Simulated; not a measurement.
Theory: DFT PBE, scalar-relativistic, plane waves, PAW. All cells share a 420 eV cutoff and Γ-centred k meshes spaced about 0.3 Å⁻¹ or finer (0.25 for metals, 2π included). No spin polarisation.

Temperature and zero-point effects are left out.

Two relaxed structures of Ta2NbO4:

A.

```
Ta Nb O
1.0
     5.08310    0.00000    0.00000
     0.00000    2.80654    0.00000
    -1.10631    0.00000    5.67286
Ta Nb O
2 1 4
Direct
  0.50000 0.00000 0.00000
  0.50000 0.50000 0.50000
  0.00000 0.50000 0.00000
  0.75692 0.00000 0.72564
  0.73713 0.50000 0.25840
  0.24308 0.00000 0.27436
  0.26287 0.50000 0.74160
```

B.

```
Ta Nb O
1.0
     2.92726    0.00000    0.00000
    -1.46363    2.53508    0.00000
     0.00000    0.00000   11.85384
Ta Nb O
2 1 4
Cartesian
  0.0000 1.6901 8.7678
  1.4636 0.8450 3.0860
  0.0000 0.0000 0.0000
  1.4636 0.8450 7.5940
  1.4636 0.8450 10.2321
  0.0000 1.6901 1.6218
  0.0000 1.6901 4.2598
```

Question: Which form is favoured at zero pressure, and by what margin per atom?

Answer: They are level within the accuracy (6 meV/atom apart, with A the lower in these runs). A has space group P2/m (No. 10), 11.6 Å³/atom and no gap on its mesh; B has space group P-3m1 (No. 164), 12.6 Å³/atom and no gap. Counting O atoms around Nb and Ta (those within 1.25 times the shortest such distance or 1.15 times the sum of covalent radii), A and B both have Ta 6, Nb 6. Both come from trial cells of a structure search, whose lowest cell (Amm2, 16.0 Å³/atom) lies 34 meV/atom below the lower of the two.

The k mesh leaves some 4 meV/atom of noise in the energy of each metallic cell. No dispersion correction is applied, so the spacing and binding between layers, chains or molecules are poorly described (P-3m1), and this can change margins and order among such cells. These runs have no spin–orbit coupling, which can matter for Ta. In P2/m, P-3m1 an odd number of electrons in the primitive cell allows no gap without spin; a larger cell or a magnetic state could open one. Trial moments fell under 0.15 μB along the way in P2/m and P-3m1; another start might hold them. Cells relaxed within their symmetry can be saddle points. Some structure types and database cells were kept out of the candidates from the start, so a known form may be missing.

Wall times with 7 atoms in the input, where recorded: PBE single point (4 runs), 9 to 29 s each; PBE cell relaxation (3 runs), 3 to 3.6 min each. They ran on one thread of AMD EPYC 7R43 (Zen 3). Launch command: `dft run input.yaml --threads 1 --pin off --max-ram 2560MiB --backend cpu --events-out ev --progress --plain --runs-dir out`. The times give a sense of scale, and aren't a controlled comparison. The hosts were shared, and the program was a development build.
